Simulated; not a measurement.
# BIr (Pm-3m): further runs, part 2 of 2

Earlier steps stand in the parts before.

**5. Relaxation of cell and atoms, LDA+U**

The input, input.yaml:

```yaml
crystal:
  lattice:
    - [2.73593, 0.0, 0.0]
    - [0.0, 2.73593, 0.0]
    - [0.0, 0.0, 2.73593]
  atoms:
    - { symbol: B, position: [0.5, 0.5, 0.5] }
    - { symbol: Ir, position: [0.0, 0.0, 0.0] }
hamiltonian:
  xc: lda
  pseudopotentials: { kind: paw }
  hubbard: { sites: [{ species: Ir, l: d, u_eff: 5.0 }] }
kpoints:
  mp_grid: { grid: [10, 10, 10] }
scf:
  occupations: { method: fermi_dirac, width: 0.05 }
output:
  forces: true
  stress: true
  eigenvalues: true
relax:
  f_tol: 0.01
  max_steps: 40
  cell: { stress_tol: 0.05 }
```

Potentials or basis: built-in PAW.

Command:

```console
$ dft run input.yaml --threads 2 --pin off --max-ram 5632MiB --backend cpu --events-out ev --progress --plain --runs-dir out
```

The program printed:

```text
Warning: RAYON_NUM_THREADS=2 ignored (pool sized by the plan → 2); use --threads N
B: projections on atomic orbitals take those of the free atom [He] 2s2 2p1, of charge +0.00 (hamiltonian.pseudopotentials.projection_atoms); the dataset's partial waves leave at most 3.0e-9 of an orbital's norm unspanned inside its sphere
Ir: projections on atomic orbitals take those of the free atom [Kr 4d10 4f14] 5s2 5p6 5d7 6s2, of charge +0.00 (hamiltonian.pseudopotentials.projection_atoms); the dataset's partial waves leave at most 8.4e-5 of an orbital's norm unspanned inside its sphere
Engine: dft, aarch64-unknown-linux-gnu
Pseudopotentials: kind: paw
Pseudopotential: B, paw, valence charge 3, recommended cutoff 420 eV (normal), B.paw
Pseudopotential: Ir, paw, valence charge 17, recommended cutoff 420 eV (normal), Ir.paw
Functional definition: SPW92
  exchange = slater_x
  correlation = pw_c
Crystal: 2 atoms, lattice volume = 20.479 Å³
[... 97 lines left out ...]
  max |Σ_I F_I| component: 2.63e-31 eV/Å
--- Stress (GPa, compression-positive) ---
       -0.031026       0.000000       0.000000
        0.000000      -0.031026      -0.000000
        0.000000      -0.000000      -0.031026
  P = ⅓ Tr σ = -0.0310 GPa (-0.310 kbar)
--- Band table (eV; the first three rows and the last of 56) ---
  k-point 0: bands = ["-69.5956", "-26.3129", "-26.3129", "-26.3129", "8.3734", "14.9613", "14.9613", "20.7902", "20.7902", "20.7902", "24.2542", "24.2542", "24.2542", "33.6673"]
  k-point 1: bands = ["-69.5932", "-26.3616", "-26.3088", "-26.3088", "8.6141", "15.0367", "15.1009", "20.1539", "20.1539", "20.8219", "23.8002", "24.9996", "24.9996", "33.9275"]
  k-point 2: bands = ["-69.5873", "-26.4869", "-26.2979", "-26.2979", "9.2939", "15.2415", "15.3492", "19.0355", "19.0355", "20.9059", "22.9796", "26.4555", "26.4555", "34.3251"]
  k-point 55: bands = ["-69.5215", "-26.6795", "-26.6795", "-26.6795", "13.0145", "13.0145", "13.0145", "19.8281", "23.3786", "23.3786", "28.5655", "28.5655", "28.5655", "29.6721"]
Occupation matrices written to <dir>
--- Relaxed structure (4 steps of the walk, 4 accepted, 1 SCFs on fresh bases) ---
  F+E_penalty+E_count = -11808.75154879 eV   max|allowed force component| = 2.136e-31 eV/Å   (the final SCF, on the basis selected at the relaxed cell)
  cell:  # Å, volume = 19.7112 Å³
    - [2.7012902216718966, 9.62964972193618e-35, -6.419766481290786e-35]
    - [9.62964972193618e-35, 2.7012902216718966, -1.2839532962581572e-34]
    - [0.0, -1.2839532962581572e-34, 2.7012902216718966]
  atoms:
    - { symbol: B, position: [0.5, 0.5, 0.5] }
    - { symbol: Ir, position: [-1.9006373883270225e-33, -5.866164778787102e-35, -2.3464659115148523e-35] }
```

occupation_matrices:

```text
# The occupation matrices of the corrected shells as a run of the program 0.0.0 ended. An entry of
# hamiltonian.hubbard.sites starts from them by `starting_ns: <path of this file>`, where that key's refused
# combinations let it.
# Free energy -11808.751549 eV.
# projection_atom_B: [He] 2s2 2p1
# projection_atom_Ir: [Kr 4d10 4f14] 5s2 5p6 5d7 6s2
format: dft-occupation-matrices/1
state: converged
spin: unpolarized
projectors: all-electron-ortho-atomic
projection_frame: null
lattice: # Å
  - [2.7012902216718966, 9.62964972193618e-35, -6.419766481290786e-35]
  - [9.62964972193618e-35, 2.7012902216718966, -1.2839532962581572e-34]
  - [0.0, -1.2839532962581572e-34, 2.7012902216718966]
atoms: # fractions of the lattice vectors
  - {symbol: B, position: [0.5, 0.5, 0.5]}
  - {symbol: Ir, position: [-1.9006373883270225e-33, -5.866164778787102e-35, -2.3464659115148523e-35]}
sites: # a site counts the atoms from 0
  - {site: 1, l: d, shell: 5, starting_ns: [{spin: up, occupation_matrix: site1_d}]} # 7.950 electrons, filled orbitals 5
occupation_matrices: # on the real harmonics m = 0, +1, -1, ... of the Cartesian axes; of spinors up first
  site1_d:
    matrix:
      - [0.7525854658823062, 0.0, 0.0, 1.1275702593849246e-17, -2.6020852139652106e-18]
      - [0.0, 0.8233431188403622, -2.2768245622195593e-18, 0.0, 0.0]
      - [0.0, -2.3852447794681098e-18, 0.8233431188403623, 0.0, 0.0]
      - [7.806255641895632e-18, 0.0, 0.0, 0.7525854658823063, 8.673617379884035e-19]
      - [-2.6020852139652106e-18, 0.0, 0.0, 8.673617379884035e-19, 0.8233431188403622]
```

It took 4.5 s on 2 threads of Arm Neoverse V2, shared host; peak memory 0.3 GiB.

Results:

| Quantity | Value |
| --- | --- |
| Free energy | -11808.7515 eV |
| Relaxed volume | 9.86 Å³/atom |
| Relaxed cell | a = 2.701 Å, b = 2.701 Å, c = 2.701 Å, α = 90.00°, β = 90.00°, γ = 90.00° |
| Space group after relaxing (to 0.05 Å) | Pm-3m (No. 221) |
| Energy gained by relaxing | 16.4 meV/atom |
| Ionic steps | 5 |
| Pressure after relaxing | 0.0 GPa |
| Band gap on the k mesh | none (metal or under the smearing width) |

The path:
```
step  energy change (eV)  largest force (eV/Å)  volume (Å³)
   1              0.0000                0.0000        20.48
   2             -0.0213                0.0000        19.26
   3             -0.0333                0.0000        19.74
   4             -0.0334                0.0000        19.71
   5             -0.0328                0.0000        19.71
```

Final structure:
```
B Ir
1.0
     2.70129    0.00000    0.00000
     0.00000    2.70129    0.00000
     0.00000    0.00000    2.70129
B Ir
1 1
Direct
  0.50000 0.50000 0.50000
  0.00000 0.00000 0.00000
```

Levels at points of the mesh, in eV from the Fermi level:
| k point | band 7 | band 8 | band 9 | band 10 | band 11 | band 12 | band 13 | band 14 |
| --- | --- | --- | --- | --- | --- | --- | --- | --- |
| (0.00, 0.00, 0.00) | -7.75 | -1.92 | -1.92 | -1.92 | 1.54 | 1.54 | 1.54 | 10.95 |
| (0.00, 0.00, -0.50) | -6.87 | -5.51 | -5.51 | -1.58 | 1.03 | 7.19 | 7.19 | 9.81 |
| (0.00, -0.50, -0.50) | -4.48 | -4.48 | -4.05 | -4.05 | 0.49 | 3.57 | 4.29 | 6.43 |
| (-0.50, -0.50, -0.50) | -9.70 | -2.88 | 0.67 | 0.67 | 5.85 | 5.85 | 5.85 | 6.96 |

Eigenvalues of the final occupation matrices:
| site | spin | trace | eigenvalues |
| --- | --- | --- | --- |
| site 1 | 1 | 3.98 | 0.75 0.75 0.82 0.82 0.82 |

Caveat: the plane-wave basis is chosen anew once the cell has moved, so the energies of steps on either side of that aren't comparable; U without spin polarisation on a metal has little footing; the PAW data sets come from PBE, with cores solved anew for the run's functional, which leaves a small shift of forces and pressure; the U is typed as a test and isn't derived for this compound.

**6. Summary**

```csv
U,gap on the mesh (eV),pressure (GPa),relaxed volume (Å³/atom)
Ir d U = 2 eV,none,0.0,9.84
Ir d U = 3 eV,none,0.0,9.85
Ir d U = 4 eV,none,0.0,9.85
Ir d U = 5 eV,none,0.0,9.86
```

Alike in all rows: task relaxation of cell and atoms; level LDA+U; potentials or basis built-in PAW; no spin polarisation; cell relaxed; k mesh 10 × 10 × 10; cutoff (eV) 420; smearing fermi-dirac 0.05 eV.

Caveats: the plane-wave basis is chosen anew once the cell has moved, so the energies of steps on either side of that aren't comparable; U without spin polarisation on a metal has little footing; the PAW data sets come from PBE, with cores solved anew for the run's functional, which leaves a small shift of forces and pressure; the U is typed as a test and isn't derived for this compound.

Absolute energies hang on the potentials; compare differences alone.
